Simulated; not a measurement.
Level of theory: DFT PBE, scalar-relativistic, plane waves, PAW. Settings: cutoff 420 eV, Γ-centred meshes spaced at most about 0.3 Å⁻¹ (2π included), Gaussian smearing. No spin polarisation in the final relaxations.

These are static total energies at zero pressure.

Two forms of BeS were relaxed alike.

A.

```cif
data_structure
_symmetry_space_group_name_H-M 'Pnma'
_symmetry_Int_Tables_number 62
_cell_length_a 6.2094
_cell_length_b 3.4953
_cell_length_c 5.9567
_cell_angle_alpha 90.000
_cell_angle_beta 90.000
_cell_angle_gamma 90.000
_cell_volume 129.28
loop_
_atom_site_label
_atom_site_type_symbol
_atom_site_symmetry_multiplicity
_atom_site_Wyckoff_symbol
_atom_site_fract_x
_atom_site_fract_y
_atom_site_fract_z
_atom_site_occupancy
Be1 Be 4 c 0.85295 0.75000 0.40981 1
S1 S 4 c 0.80019 0.25000 0.59797 1
```

B.

```cif
data_structure
_symmetry_space_group_name_H-M 'P4_32_12'
_symmetry_Int_Tables_number 96
_cell_length_a 4.4021
_cell_length_b 4.4021
_cell_length_c 13.9718
_cell_angle_alpha 90.000
_cell_angle_beta 90.000
_cell_angle_gamma 90.000
_cell_volume 270.75
loop_
_atom_site_label
_atom_site_type_symbol
_atom_site_symmetry_multiplicity
_atom_site_Wyckoff_symbol
_atom_site_fract_x
_atom_site_fract_y
_atom_site_fract_z
_atom_site_occupancy
Be1 Be 8 b 0.37505 0.87107 0.94242 1
S1 S 8 b 0.02719 0.57033 0.93561 1
```

Task: Which is lower in energy, and by how much?

Result: A is lower, by 213 meV/atom. A has space group Pnma (No. 62), 16.2 Å³/atom and a gap of 4.09 eV on its mesh; B has space group P4_32_12 (No. 96), 16.9 Å³/atom and a gap of 1.71 eV. Counting S atoms around Be (those within 1.25 times the shortest such distance or 1.15 times the sum of covalent radii), A has Be 4 and B has Be 3. The denser one is the lower, and pressure would at first widen the difference. In A, Be is surrounded by 4 S at 2.09–2.15 Å; around S lie 4 Be at 2.09–2.15 Å. In B, Be is surrounded by 3 S at 2.03–2.04 Å; around S lie 3 Be at 2.03–2.04 Å. Both come from invented guesses. The part of the Crystallography Open Database at hand lists BeS in space group No. 216, which no cell shown has.

Kohn–Sham gaps at this level usually fall short of measured ones. With atoms moved at random, Pnma came back. Other cells relaxed within their symmetry can be saddle points.

Of two of the runs behind this (PBE cell relaxation; inputs of 8 to 16 atoms), the shorter took 40 s of wall time and the longer 99 s, on one thread of Arm Neoverse V1. Launch command: `dft run input.yaml --threads 1 --pin off --max-ram 2560MiB --backend cpu --events-out ev --progress --plain --runs-dir out`. The hosts were shared, so the times are rough. The program was a development build.
